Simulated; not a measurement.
**Boron, omega (AlB2-type) under r²SCAN: structure, energy and stiffness**

What does r²SCAN give for boron in the omega (AlB2-type) structure? We relax it, solve it on a dense k-mesh, then scale the cell to 7 volumes from 88 to 112 % of the relaxed one and try a fit of the equation of state. Spin polarisation is left out. The k-meshes are 11×11×15 for the relaxation; 17×17×15 for the dense run; 14×14×12 for the volumes.

Computed with an electronic-structure code (DFT r2SCAN, plane waves (500 eV) with PAW, scalar-relativistic; PAW files made under PBE, frozen cores solved again for the functional, unless a step says otherwise).

## 1. The structure to begin with

The structure is hexagonal, space group P6/mmm (No. 191). The conventional cell has a = 3.333 Å, b = 3.333 Å, c = 2.043 Å, α = 90.00°, β = 90.00°, γ = 120.00°. B (site symmetry 6/mmm) is surrounded by 14 B at 2.04 to 2.18 Å. B (site symmetry -6m2) is surrounded by 11 B at 1.92 to 2.18 Å.

Structure file:

```
B
1.0
     3.33335    0.00000    0.00000
    -1.66667    2.88676    0.00000
     0.00000    0.00000    2.04334
B
3
Direct
  0.00000 0.00000 0.00000
  0.33333 0.66667 0.50000
  0.66667 0.33333 0.50000
```

## 2. Relaxing cell and atoms

File input.yaml:

```yaml
crystal:
  lattice:
    - [3.333348267, 0.0, 0.0]
    - [-1.6666741335, 2.8867642789, 0.0]
    - [0.0, 0.0, 2.0433424877]
  atoms:
    - { symbol: B, position: [0.0, 0.0, 0.0] }
    - { symbol: B, position: [0.3333333333, 0.6666666667, 0.5] }
    - { symbol: B, position: [0.6666666667, 0.3333333333, 0.5] }
hamiltonian:
  xc: r2scan
  pseudopotentials:
    kind: paw
    paw:
      B: "pseudopotentials/B.paw"
basis:
  ecutwfc: 500
  fft_grid_basis: typed
kpoints:
  mp_grid: { grid: [11, 11, 15], shift: [0, 0, 0] }
magnetization:
  spin_polarized: false
scf:
  occupations: { method: fermi_dirac, width: 0.1 }
relax:
  max_steps: 60
  f_tol: 0.01
  cell: {}
```

On the command line:

```
$ dft run input.yaml --threads 1 --pin off --max-ram 3584MiB --backend cpu --events-out ev --progress --plain --runs-dir out
```

The program printed:

```text
Engine: dft, x86_64-unknown-linux-gnu
Pseudopotentials: kind: paw
Pseudopotential: B, paw, valence charge 3, recommended cutoff 500 eV (meta_gga), <dir>
Functional definition: r2SCAN
  parameter k0 = 0.174
  parameter k1 = 0.065
  parameter a1 = 4.9479
  exchange = r2scan_x(k0 = k0, k1 = k1, a1 = a1)
  correlation = r2scan_c
Crystal: 3 atoms, lattice volume = 19.662 Å³
Basis set: ecut = 500 eV, 499 PW (Γ), exchange–correlation on 100×100×60 points (64 copies of the dense FFT grid, shifted against one another)
Bands: 9, of which v1, the nominal top of the filled ones, is band 5 counted from 1 (4 counted from 0)
Symmetry: 24 space group operations
Space group: P6/mmm (ITA 191), of the structure as read, at distance tolerance 2.7e-5 Å
k-points: 128 of 1815
Non-local potential: B, projectors of the file, l = 0: 2, l = 1: 2, l = 2: 1
PAW form: soft (Blöchl's): semilocal exchange-correlation on the pseudo side does not see the compensation charge
PAW frozen core: B, regenerated for the run's functional (the file was generated under x = pbe(κ = 0.804, μ = 0.2195149727645171), c = pbe(β = 0.06672455060314922))
PAW one-centre angular grid: B, 302 points (default); XC on 160 Gauss nodes
Initial density: superposition of atomic densities (neutral atoms: chi_scale 0, normalization atom), corrected by the library's trained network
Initial wavefunctions: pseudopotential atomic-orbital guess
Functional: x = r2scan, c = r2scan; τ floored in thin density (d = 2e-4 eV/Å³)
SCF iter   1: F=—  HF=-464.354183 eV  |F-HF|=—  |Δ(HF+E_count)|=         —  Δρ=9.85e-3  dr2=1.30e-2  dr2_τ=1.81e-1  ethr=1.77e-3  ⟨swp⟩=4.9  Hψ=7319  notcnv=0
preconditioner: auto → none  [metal: Δε(μ)=0.016 eV  Ē_g=13.102 eV  σ=0.100 eV  W_gap=0.04  n_scr=6 (ndim 8)  ℏωp=25.1 eV  f_vac=0.000  D(μ)=0.61/eV (n_scr^D=6)  sad-step TF]
SCF iter   2: F=—  HF=-464.394116 eV  |F-HF|=—  |Δ(HF+E_count)|=   3.99e-2  Δρ=7.60e-3  dr2=7.19e-3  dr2_τ=4.32e-5  ethr=1.44e-4  ⟨swp⟩=2.0  Hψ=3304  notcnv=0  defer=24
SCF iter   3: F=—  HF=-464.393699 eV  |F-HF|=—  |Δ(HF+E_count)|=   4.17e-4  Δρ=1.85e-3  dr2=9.51e-4  dr2_τ=5.81e-5  ethr=7.98e-5  ⟨swp⟩=1.0  Hψ=1128  notcnv=0  defer=24
SCF iter   4: F=—  HF=-464.393435 eV  |F-HF|=—  |Δ(HF+E_count)|=   2.64e-4  Δρ=1.32e-3  dr2=2.08e-4  dr2_τ=5.92e-6  ethr=1.06e-5  ⟨swp⟩=2.3  Hψ=1593  notcnv=0  defer=24
SCF iter   5: F=—  HF=-464.393438 eV  |F-HF|=—  |Δ(HF+E_count)|=   3.23e-6  Δρ=4.12e-4  dr2=1.98e-5  dr2_τ=6.66e-7  ethr=2.31e-6  ⟨swp⟩=1.0  Hψ=1128  notcnv=0  defer=24
SCF iter   6: F=—  HF=-464.393442 eV  |F-HF|=—  |Δ(HF+E_count)|=   4.10e-6  Δρ=1.54e-4  dr2=2.90e-6  dr2_τ=4.68e-8  ethr=2.20e-7  ⟨swp⟩=1.5  Hψ=1383  notcnv=0  defer=24
SCF iter   7: F=—  HF=-464.393442 eV  |F-HF|=—  |Δ(HF+E_count)|=   3.05e-8  Δρ=6.13e-5  dr2=4.54e-7  dr2_τ=2.52e-9  ethr=3.22e-8  ⟨swp⟩=1.0  Hψ=1128  notcnv=0  defer=24
SCF iter   8: F=-464.393442 eV  HF=-464.393442 eV  |F-HF|=5.56e-10  |Δ(HF+E_count)|=   2.92e-9  Δρ=9.58e-6  dr2=1.11e-8  dr2_τ=4.94e-11  ethr=1.11e-9  ⟨swp⟩=3.8  Hψ=3113  notcnv=0
SCF 1 converged in 8 iterations: F = -464.393442 eV  dr2 = 1.11e-8
relax step   1: F+E_penalty+E_count = -464.39344199 eV  Δ(F+E_penalty+E_count) = +0.000e0 eV  max|allowed force component| = 1.912e-16 eV/Å  Δτ_max = 0.0000 Å  P = -16.114 GPa  Ω = 19.662 Å³  (8 SCF iters, dr2 threshold 1.00e-7 eV, accepted)
Crystal: 3 atoms, lattice volume = 18.900 Å³
Basis set: ecut = 500 eV, 457 PW (Γ), exchange–correlation on 100×100×60 points (64 copies of the dense FFT grid, shifted against one another)
Initial density: handed on by an earlier stage of this run
Initial wavefunctions: those handed on with the density
iter 1 solved again at ethr=2.35e-5 eV; its pass at ethr=3.10e-3 eV (dr2=2.12e-3 eV) is discarded
SCF iter   1: F=—  HF=-464.456200 eV  |F-HF|=—  |Δ(HF+E_count)|=         —  Δρ=3.24e-3  dr2=2.07e-3  dr2_τ=3.58e-3  ethr=2.35e-5  ⟨swp⟩=1.2  Hψ=8768  notcnv=0
preconditioner: auto → none  [metal: Δε(μ)=0.070 eV  Ē_g=13.537 eV  σ=0.100 eV  W_gap=0.17  n_scr=6 (ndim 8)  ℏωp=25.6 eV  f_vac=0.000  D(μ)=0.54/eV (n_scr^D=6)]
SCF iter   2: F=—  HF=-464.455915 eV  |F-HF|=—  |Δ(HF+E_count)|=   2.85e-4  Δρ=9.81e-4  dr2=1.46e-4  dr2_τ=1.81e-5  ethr=2.30e-5  ⟨swp⟩=2.5  Hψ=1690  notcnv=0
SCF iter   3: F=—  HF=-464.455883 eV  |F-HF|=—  |Δ(HF+E_count)|=   3.17e-5  Δρ=4.22e-4  dr2=2.05e-5  dr2_τ=1.92e-6  ethr=1.62e-6  ⟨swp⟩=1.7  Hψ=1458  notcnv=0
SCF iter   4: F=-464.455880 eV  HF=-464.455880 eV  |F-HF|=1.53e-8  |Δ(HF+E_count)|=   3.48e-6  Δρ=4.75e-5  dr2=2.31e-7  dr2_τ=2.91e-8  ethr=3.33e-9  ⟨swp⟩=3.2  Hψ=4536  notcnv=0
SCF 2 converged in 4 iterations: F = -464.455880 eV  dr2 = 2.31e-7
relax step   2: F+E_penalty+E_count = -464.45587980 eV  Δ(F+E_penalty+E_count) = -6.244e-2 eV  max|allowed force component| = 1.727e-16 eV/Å  Δτ_max = 0.0000 Å  P = -8.644 GPa  Ω = 18.900 Å³  energy of the carried Pulay correction = +1.455e-4 eV  (4 SCF iters, dr2 threshold 3.00e-7 eV, accepted)
Crystal: 3 atoms, lattice volume = 18.061 Å³
Basis set: ecut = 500 eV, 445 PW (Γ), exchange–correlation on 100×100×60 points (64 copies of the dense FFT grid, shifted against one another)
iter 1 solved again at ethr=4.89e-5 eV; its pass at ethr=3.10e-3 eV (dr2=4.40e-3 eV) is discarded
SCF iter   1: F=—  HF=-464.480286 eV  |F-HF|=—  |Δ(HF+E_count)|=         —  Δρ=5.45e-3  dr2=4.44e-3  dr2_τ=5.27e-3  ethr=4.89e-5  ⟨swp⟩=1.0  Hψ=9359  notcnv=0
preconditioner: auto → none  [metal: Δε(μ)=0.095 eV  Ē_g=14.027 eV  σ=0.100 eV  W_gap=0.23  n_scr=6 (ndim 8)  ℏωp=26.2 eV  f_vac=0.000  D(μ)=0.51/eV (n_scr^D=0)]
SCF iter   2: F=—  HF=-464.479062 eV  |F-HF|=—  |Δ(HF+E_count)|=   1.22e-3  Δρ=2.04e-3  dr2=4.84e-4  dr2_τ=2.47e-5  ethr=4.89e-5  ⟨swp⟩=2.6  Hψ=1729  notcnv=0
SCF iter   3: F=—  HF=-464.478960 eV  |F-HF|=—  |Δ(HF+E_count)|=   1.01e-4  Δρ=6.86e-4  dr2=6.14e-5  dr2_τ=6.22e-6  ethr=5.38e-6  ⟨swp⟩=1.4  Hψ=1305  notcnv=0
SCF iter   4: F=—  HF=-464.478947 eV  |F-HF|=—  |Δ(HF+E_count)|=   1.32e-5  Δρ=7.82e-5  dr2=5.28e-7  dr2_τ=5.63e-8  ethr=6.82e-7  ⟨swp⟩=2.1  Hψ=1634  notcnv=0
SCF iter   5: F=-464.478947 eV  HF=-464.478947 eV  |F-HF|=3.65e-9  |Δ(HF+E_count)|=   8.97e-8  Δρ=1.02e-5  dr2=7.51e-9  dr2_τ=5.86e-10  ethr=3.33e-9  ⟨swp⟩=4.1  Hψ=3441  notcnv=0
SCF 3 converged in 5 iterations: F = -464.478947 eV  dr2 = 7.51e-9
relax step   3: F+E_penalty+E_count = -464.47894708 eV  Δ(F+E_penalty+E_count) = -2.307e-2 eV  max|allowed force component| = 7.401e-17 eV/Å  Δτ_max = 0.0000 Å  P = +2.129 GPa  Ω = 18.061 Å³  energy of the carried Pulay correction = +3.097e-4 eV  (5 SCF iters, dr2 threshold 3.00e-7 eV, accepted)
[... from here on, the SCF cycles and remarks between the steps are left out ...]
relax step   4: F+E_penalty+E_count = -464.48014553 eV  Δ(F+E_penalty+E_count) = -1.198e-3 eV  max|allowed force component| = 3.207e-16 eV/Å  Δτ_max = 0.0000 Å  P = +1.293 GPa  Ω = 18.140 Å³  energy of the carried Pulay correction = +2.916e-4 eV  (3 SCF iters, dr2 threshold 3.00e-7 eV, accepted)
relax step   5: F+E_penalty+E_count = -464.48128773 eV  Δ(F+E_penalty+E_count) = -1.142e-3 eV  max|allowed force component| = 2.961e-16 eV/Å  Δτ_max = 0.0000 Å  P = +0.105 GPa  Ω = 18.268 Å³  energy of the carried Pulay correction = +2.623e-4 eV  (4 SCF iters, dr2 threshold 3.00e-7 eV, accepted)
relax step   6: F+E_penalty+E_count = -464.49975987 eV  Δ(F+E_penalty+E_count) = -1.847e-2 eV  max|allowed force component| = 1.789e-16 eV/Å  Δτ_max = 0.0000 Å  P = -1.181 GPa  Ω = 18.583 Å³  energy of the carried Pulay correction = +1.854e-4 eV  (5 SCF iters, dr2 threshold 3.00e-7 eV, accepted)
relax step   7: F+E_penalty+E_count = -464.64483302 eV  Δ(F+E_penalty+E_count) = -1.451e-1 eV  max|allowed force component| = 2.961e-16 eV/Å  Δτ_max = 0.0000 Å  P = +1.468 GPa  Ω = 18.674 Å³  energy of the carried Pulay correction = +1.452e-4 eV  (6 SCF iters, dr2 threshold 3.00e-7 eV, accepted)
relax step   8: F+E_penalty+E_count = -464.85493625 eV  Δ(F+E_penalty+E_count) = -2.101e-1 eV  max|allowed force component| = 2.652e-16 eV/Å  Δτ_max = 0.0000 Å  P = +4.631 GPa  Ω = 18.694 Å³  energy of the carried Pulay correction = +1.187e-4 eV  (5 SCF iters, dr2 threshold 3.00e-7 eV, accepted)
relax step   9: F+E_penalty+E_count = -465.13971377 eV  Δ(F+E_penalty+E_count) = -2.848e-1 eV  max|allowed force component| = 2.961e-16 eV/Å  Δτ_max = 0.0000 Å  P = +6.544 GPa  Ω = 18.760 Å³  energy of the carried Pulay correction = +8.305e-5 eV  (5 SCF iters, dr2 threshold 3.00e-7 eV, accepted)
relax step  10: F+E_penalty+E_count = -465.59653686 eV  Δ(F+E_penalty+E_count) = -4.568e-1 eV  max|allowed force component| = 7.401e-17 eV/Å  Δτ_max = 0.0000 Å  P = +9.083 GPa  Ω = 18.681 Å³  energy of the carried Pulay correction = +7.483e-5 eV  (6 SCF iters, dr2 threshold 3.00e-7 eV, accepted)
relax step  11: F+E_penalty+E_count = -466.02909614 eV  Δ(F+E_penalty+E_count) = -4.326e-1 eV  max|allowed force component| = 1.480e-16 eV/Å  Δτ_max = 0.0000 Å  P = +13.423 GPa  Ω = 18.537 Å³  energy of the carried Pulay correction = +7.915e-5 eV  (6 SCF iters, dr2 threshold 3.00e-7 eV, accepted)
relax step  12: F+E_penalty+E_count = -466.22765509 eV  Δ(F+E_penalty+E_count) = -1.986e-1 eV  max|allowed force component| = 4.071e-16 eV/Å  Δτ_max = 0.0000 Å  P = +12.272 GPa  Ω = 18.847 Å³  energy of the carried Pulay correction = -4.802e-6 eV  (5 SCF iters, dr2 threshold 3.00e-7 eV, accepted)
relax step  13: F+E_penalty+E_count = -466.29125492 eV  Δ(F+E_penalty+E_count) = -6.360e-2 eV  max|allowed force component| = 6.785e-17 eV/Å  Δτ_max = 0.0000 Å  P = -1.274 GPa  Ω = 20.019 Å³  energy of the carried Pulay correction = -2.469e-4 eV  (6 SCF iters, dr2 threshold 3.00e-7 eV, accepted)
relax step  14: F+E_penalty+E_count = -466.29289359 eV  Δ(F+E_penalty+E_count) = -1.639e-3 eV  max|allowed force component| = 1.480e-16 eV/Å  Δτ_max = 0.0000 Å  P = +0.545 GPa  Ω = 19.914 Å³  energy of the carried Pulay correction = -2.303e-4 eV  (4 SCF iters, dr2 threshold 3.00e-7 eV, accepted)
relax step  15: F+E_penalty+E_count = -466.29305505 eV  Δ(F+E_penalty+E_count) = -1.615e-4 eV  max|allowed force component| = 1.110e-16 eV/Å  Δτ_max = 0.0000 Å  P = -0.039 GPa  Ω = 19.953 Å³  energy of the carried Pulay correction = -2.371e-4 eV  (4 SCF iters, dr2 threshold 3.00e-7 eV, accepted)
relax step  16: F+E_penalty+E_count = -466.32541582 eV  Δ(F+E_penalty+E_count) = -3.236e-2 eV  max|allowed force component| = 6.785e-17 eV/Å  Δτ_max = 0.0000 Å  P = +1.013 GPa  Ω = 19.953 Å³  stress off target by 3.14e0 GPa  SCF on the basis re-selected at this cell (its energy is not comparable with the rows above)  (7 SCF iters)
relax step  17: F+E_penalty+E_count = -466.32633266 eV  Δ(F+E_penalty+E_count) = -9.168e-4 eV  max|allowed force component| = 2.220e-16 eV/Å  Δτ_max = 0.0000 Å  P = +0.178 GPa  Ω = 20.055 Å³  energy of the carried Pulay correction = -1.354e-5 eV  (4 SCF iters, dr2 threshold 3.00e-7 eV, accepted)
relax step  18: F+E_penalty+E_count = -466.32635117 eV  Δ(F+E_penalty+E_count) = -1.851e-5 eV  max|allowed force component| = 4.009e-17 eV/Å  Δτ_max = 0.0000 Å  P = -0.006 GPa  Ω = 20.075 Å³  energy of the carried Pulay correction = -1.634e-5 eV  (2 SCF iters, dr2 threshold 3.00e-7 eV, accepted)
iter 1 solved again at ethr=1.54e-8 eV; its pass at ethr=3.10e-3 eV (dr2=1.38e-6 eV) is discarded
SCF iter   1: F=—  HF=-466.326368 eV  |F-HF|=—  |Δ(HF+E_count)|=         —  Δρ=3.52e-5  dr2=1.21e-7  dr2_τ=1.12e-8  ethr=1.54e-8  ⟨swp⟩=3.5  Hψ=10999  notcnv=0
SCF iter   2: F=—  HF=-466.326368 eV  |F-HF|=—  |Δ(HF+E_count)|=   1.41e-7  Δρ=1.90e-5  dr2=3.37e-8  dr2_τ=1.32e-9  ethr=1.35e-9  ⟨swp⟩=2.3  Hψ=1647  notcnv=0
SCF iter   3: F=—  HF=-466.326368 eV  |F-HF|=—  |Δ(HF+E_count)|=   6.57e-8  Δρ=6.14e-6  dr2=9.26e-9  dr2_τ=5.68e-10  ethr=3.74e-10  ⟨swp⟩=2.0  Hψ=1714  notcnv=0
SCF iter   4: F=—  HF=-466.326368 eV  |F-HF|=—  |Δ(HF+E_count)|=  8.60e-10  Δρ=6.37e-7  dr2=3.43e-11  dr2_τ=2.54e-12  ethr=1.03e-10  ⟨swp⟩=2.3  Hψ=1633  notcnv=0
SCF iter   5: F=-466.326368 eV  HF=-466.326368 eV  |F-HF|=2.27e-13  |Δ(HF+E_count)|=  1.07e-10  Δρ=1.24e-7  dr2=3.93e-12  dr2_τ=1.51e-13  ethr=1.00e-12  ⟨swp⟩=5.3  Hψ=4019  notcnv=0
SCF 19 converged in 5 iterations: F = -466.326368 eV  dr2 = 3.93e-12
relax step  19: F+E_penalty+E_count = -466.32636817 eV  Δ(F+E_penalty+E_count) = -1.699e-5 eV  max|allowed force component| = 5.860e-17 eV/Å  Δτ_max = 0.0000 Å  P = -0.002 GPa  Ω = 20.075 Å³  stress off target by 4.48e-3 GPa  SCF on the basis re-selected at this cell (its energy is not comparable with the rows above)  (5 SCF iters)
basis re-selected at this cell: Δ(F+E_penalty+E_count) = -1.699e-5 eV, ΔP = +0.003 GPa vs the last step (what re-selecting the basis moved, of the pressure what is left beyond the Pulay correction that the steps carried, after the strain that the cell walked since its last selection, with what the two solves' SCF thresholds leave and, on support functions, any second-order correction that the steps lacked; it is no measure of the basis error at this ecutwfc). This SCF's stress stands 4.48e-3 GPa from its target on what of the cell is left free (relax.cell.stress_tol is 5.00e-2 GPa) and its largest allowed force component is 5.86e-17 eV/Å (relax.f_tol is 1.00e-2 eV/Å): within both
SCF converged after 5 iterations
Free energy (F): -466.326368 eV
Harris-Foulkes:  -466.326368 eV  (|F-HF|=2.27e-13)
Internal energy: -466.314431 eV  (E = F + TS)
E sigma→0 (E₀):  -466.320399 eV
Entropy (-TS):   -0.011938 eV (-3.979 meV/atom)
Fermi energy:    11.709591 eV
--- Per-component energies (eV) ---
  E_band       = 36.991318
  E_kinetic    = 142.686028
  E_local      = -29.205933  (includes V_loc(G=0)·N_el)
  E_nonlocal   = 34.764532
  E_hartree    = 6.853985
  E_xc         = -93.210066
  E_vxc        = -123.006129  (∫ρ·V_xc dr)
  E_paw        = -239.822384  (= ΣΔE_a)
  E_vpaw       = -8.060193  (= ΣTr[D̂ρ^β])
  E_aug_tail   = -0.000005  (compensation charges beyond the density's cutoff)
  E_vtau       = 6.105039  (kinetic-family band-sum trace: ∫τ·v_τ [+ j·A + Jᵃ·Aᵃ] dr)
  E_ewald      = -288.325262
  E_core_change = -0.055326  (= ΣΔE_core)
  E_smearing   = -0.011938  (= −TS)
  E_closure    = 0.000000  (closes the sum)
  Σ components = -466.326368   (vs F -466.326368, Δ=0.00e0)
--- Forces (eV/Å), atoms counted from 1 ---
  atom   1  B      0.00000000     0.00000000     0.00000000
  atom   2  B      0.00000000    -0.00000000     0.00000000
  atom   3  B     -0.00000000     0.00000000    -0.00000000
  max |Σ_I F_I| component: 4.63e-17 eV/Å
--- Stress (GPa, compression-positive) ---
       -0.004480       0.000000       0.000000
        0.000000      -0.004480       0.000000
        0.000000       0.000000       0.002732
  P = ⅓ Tr σ = -0.0021 GPa (-0.021 kbar)
--- Relaxed structure (17 steps of the walk, 17 accepted, 2 SCFs on fresh bases) ---
  F+E_penalty+E_count = -466.32636817 eV   max|allowed force component| = 5.860e-17 eV/Å   (the final SCF, on the basis selected at the relaxed cell)
  cell:  # Å, volume = 20.0751 Å³
    - [2.8591632102587687, -2.3004923421575072e-33, 0.0]
    - [-1.4295816051293844, 2.476107973649962, 0.0]
    - [0.0, 0.0, 2.8356238873030173]
  atoms:
    - { symbol: B, position: [1.7745041937677602e-34, 2.216912810593037e-34, 0.0] }
    - { symbol: B, position: [0.3333333333333334, 0.6666666666666669, 0.5000000000000001] }
    - { symbol: B, position: [0.6666666666666667, 0.3333333333333334, 0.5000000000000001] }
```

It took 66 s on 1 thread of Intel Xeon Platinum 8259CL at 2.50GHz (Skylake/Cascade Lake), shared host; peak memory 0.56 GiB.

The steps of the relaxation:

| step | energy change (meV/atom) | largest force (eV/Å) | pressure (GPa) | volume (Å³/atom) |
| --- | --- | --- | --- | --- |
| 1 | 0.00 | 0.0000 | -16.11 | 6.554 |
| 2 | -20.81 | 0.0000 | -8.64 | 6.300 |
| 3 | -28.50 | 0.0000 | 2.13 | 6.020 |
| 4 | -28.90 | 0.0000 | 1.29 | 6.047 |
| 5 | -29.28 | 0.0000 | 0.10 | 6.089 |
| 6 | -35.44 | 0.0000 | -1.18 | 6.194 |
| 7 | -83.80 | 0.0000 | 1.47 | 6.225 |
| 8 | -153.83 | 0.0000 | 4.63 | 6.231 |
| 9 | -248.76 | 0.0000 | 6.54 | 6.253 |
| 10 | -401.03 | 0.0000 | 9.08 | 6.227 |
| 11 | -545.22 | 0.0000 | 13.42 | 6.179 |
| 12 | -611.40 | 0.0000 | 12.27 | 6.282 |
| 13 | -632.60 | 0.0000 | -1.27 | 6.673 |
| 14 | -633.15 | 0.0000 | 0.55 | 6.638 |
| 15 | -633.20 | 0.0000 | -0.04 | 6.651 |
| 16 | -643.99 | 0.0000 | 1.01 | 6.651 |
| 17 | -644.30 | 0.0000 | 0.18 | 6.685 |
| 18 | -644.30 | 0.0000 | -0.01 | 6.692 |
| 19 | -644.31 | 0.0000 | 0.00 | 6.692 |

Steps that repeat a cell are solved on a basis chosen anew, so their changes of energy are no gain of the relaxation.

Changes in the cell that was computed:

|  | before | after | change |
| --- | --- | --- | --- |
| a (Å) | 3.333 | 2.859 | -14.2 % |
| b (Å) | 3.333 | 2.859 | -14.2 % |
| c (Å) | 2.043 | 2.836 | +38.8 % |
| volume (Å³/atom) | 6.554 | 6.692 | +2.1 % |
| shortest distance (Å) | 1.925 | 1.651 | -14.2 % |
| space group (spins left aside) | P6/mmm | P6/mmm | same |

(Continued in part 2 of 2.)
